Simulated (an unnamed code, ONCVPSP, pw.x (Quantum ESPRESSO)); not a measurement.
tin (Sn): does the ONCV potential hold in the solid?

| Property | Result |
| --- | --- |
| Element | tin |
| Generator | ONCVPSP 4.0.1.1 (patched build) |
| Type | optimised norm-conserving Vanderbilt (ONCV) |
| Functional | PBE |
| Relativity | scalar-relativistic |
| Frozen core | [Kr] |
| Valence charge | 14 |
| Reference configuration | 4d10 5s1.75 5p2.25 |
| Partial waves | 5s: rc 2.20 bohr, ncon 3, nbas 8, qcut 2.5 1/bohr, 2 projectors, debl 2.8 Ha; 5p: rc 2.30 bohr, ncon 3, nbas 7, qcut 4 1/bohr, 2 projectors, debl 1.6 Ha; 4d: rc 1.30 bohr, ncon 4, nbas 9, qcut 11.2 1/bohr, local |
| Local potential | the d channel |
| Core correction | Teter function, fcfact 2.75, rcfact 1.8 |

Atomic tests: cutoffs needed: 44 Ha and 51 Ha (the cutoffs (Ha) at which the residual kinetic energy of the hardest occupied pseudo-wave falls to 1 and 0.1 mHa per electron); ghost test: ghosts flagged at negative energy: s at -74.9 eV, p at -6.3 eV; no localised positive-energy state flagged; a true bound ghost makes a file unfit for plane-wave use; largest excitation error: -134 meV (all-electron minus pseudo) for 4d10 5s1 5p0, out of 4 test configurations.

Crystal test: fcc Sn in pw.x 7.5, no spin, 12³ k-points, Fermi–Dirac smearing 0.01 Ry, cutoffs 120/480 Ry. The lattice is a test structure that the element need not adopt, and mesh and smearing are coarse.

pw.x input:

```
&control
  calculation='scf', prefix='x', pseudo_dir='./', outdir='./tmp', tstress=.true., disk_io='none'
/
&system
  ibrav=0, nat=1, ntyp=1, ecutwfc=120, ecutrho=480, nbnd=15,
  occupations='smearing', smearing='fd', degauss=0.01
/
&electrons
  conv_thr=1e-09, mixing_beta=0.4, electron_maxstep=70
/
ATOMIC_SPECIES
Sn 1.0 Sn.UPF
CELL_PARAMETERS angstrom
  0.00000000 2.40979791 2.40979791
  2.40979791 0.00000000 2.40979791
  2.40979791 2.40979791 0.00000000
ATOMIC_POSITIONS crystal
Sn 0.0000 0.0000 0.0000
K_POINTS automatic
12 12 12 0 0 0
```

```bash
pw.x < Sn.scf.in > Sn.scf.out
```

Q: How does the run end?

A: It converges; the pressure is -7.99 GPa against 0.02 GPa from all-electron LAPW. This is a poor potential for the solid. The pseudo pressure rises with volume over the whole range, a mechanical instability. Note: ghosts flagged at negative energy: s at -74.9 eV, p at -6.3 eV; no localised positive-energy state flagged. A true bound ghost makes a file unfit for plane-wave use. The log shows:

```
     scf convergence threshold =      1.0E-09
     Exchange-correlation= PBE
     number of k points=    72  Fermi-Dirac smearing, width (Ry)=  0.0100
     iteration #  1     ecut=   120.00 Ry     beta= 0.40
     total energy              =    -162.83300102 Ry
     estimated scf accuracy    <       6.42204983 Ry
     iteration #  2     ecut=   120.00 Ry     beta= 0.40
     total energy              =    -163.05481595 Ry
     estimated scf accuracy    <       0.83696311 Ry
     iteration #  3     ecut=   120.00 Ry     beta= 0.40
     total energy              =    -163.03818646 Ry
     estimated scf accuracy    <       0.13256721 Ry
     iteration #  4     ecut=   120.00 Ry     beta= 0.40
     total energy              =    -163.06802754 Ry
     estimated scf accuracy    <       0.00874623 Ry
     [... 5 iterations left out ...]
     iteration # 10     ecut=   120.00 Ry     beta= 0.40
     total energy              =    -163.05764099 Ry
     estimated scf accuracy    <       0.00000015 Ry
     iteration # 11     ecut=   120.00 Ry     beta= 0.40
     total energy              =    -163.05764099 Ry
     estimated scf accuracy    <       0.00000003 Ry
     iteration # 12     ecut=   120.00 Ry     beta= 0.40
     total energy              =    -163.05764100 Ry
     estimated scf accuracy    <          4.5E-09 Ry
     iteration # 13     ecut=   120.00 Ry     beta= 0.40
     the Fermi energy is     7.4053 ev
!    total energy              =    -163.05764100 Ry
     estimated scf accuracy    <          7.1E-10 Ry
     smearing contrib. (-TS)   =      -0.00187393 Ry
     The total energy is F=E-TS. E is the sum of the following terms:
     one-electron contribution =     -68.52539456 Ry
     hartree contribution      =      47.84737738 Ry
     xc contribution           =     -43.71053699 Ry
     ewald contribution        =     -98.66721290 Ry
     convergence has been achieved in  13 iterations
          total   stress  (Ry/bohr**3)                   (kbar)     P=      -79.93
     Message from routine punch:
     Nothing written, as per user request (disk_io='none')
```

One of the runs behind this, made with ONCVPSP, took 2.6 s on one thread of Intel Xeon 6975P-C. Launch command: `oncvpsp.x < Sn.dat > Sn.out`. The machine was shared with other jobs.
